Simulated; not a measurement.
# Two states of VN

```xyz
2
Lattice="0.0000 2.1663 2.1663 2.1663 0.0000 2.1663 2.1663 2.1663 0.0000" Properties=species:S:1:pos:R:3 pbc="T T T"
V     0.0000    0.0000    0.0000
N     2.1663    2.1663    2.1663
```

The numbers come from plane-wave PAW DFT: PBE, with U_eff = 2.55 eV on V d (all-electron-ortho-atomic projectors), 420 eV, 9×9×9 Γ-centred k points, fermi-dirac occupations (width 0.1 eV). Nothing was relaxed.

State A: no moments (collinear spin). State B: V1 up (collinear spin).

Which state is lower, and how do they differ?

State B is lower by 329.6 meV an atom at zero smearing; in free energy at this smearing B lies -316.0 meV an atom from A.

| state | free energy (meV/atom) | largest moment in a small sphere (μB) | net moment (μB/cell) | gap on mesh (eV) | pressure (GPa) | largest force (eV/Å) |
| --- | --- | --- | --- | --- | --- | --- |
| A | 316.0 | 0.00 | 0.00 | metal | -32.2 | 0.00 |
| B | 0.0 | 1.60 | 1.93 | metal | -8.8 | 0.00 |

Origin: a known structure type with other elements, at an estimated volume, so it need not be a known compound. Caveats: another magnetic order, which this cell may not hold, can open a gap; the state may be unstable; atoms or cell far from equilibrium.

Of two timed runs behind this (inputs of 2 atoms), the shorter took 23 s of wall time and the longer 76 s, on one thread (processor not recorded). The program was a development build.
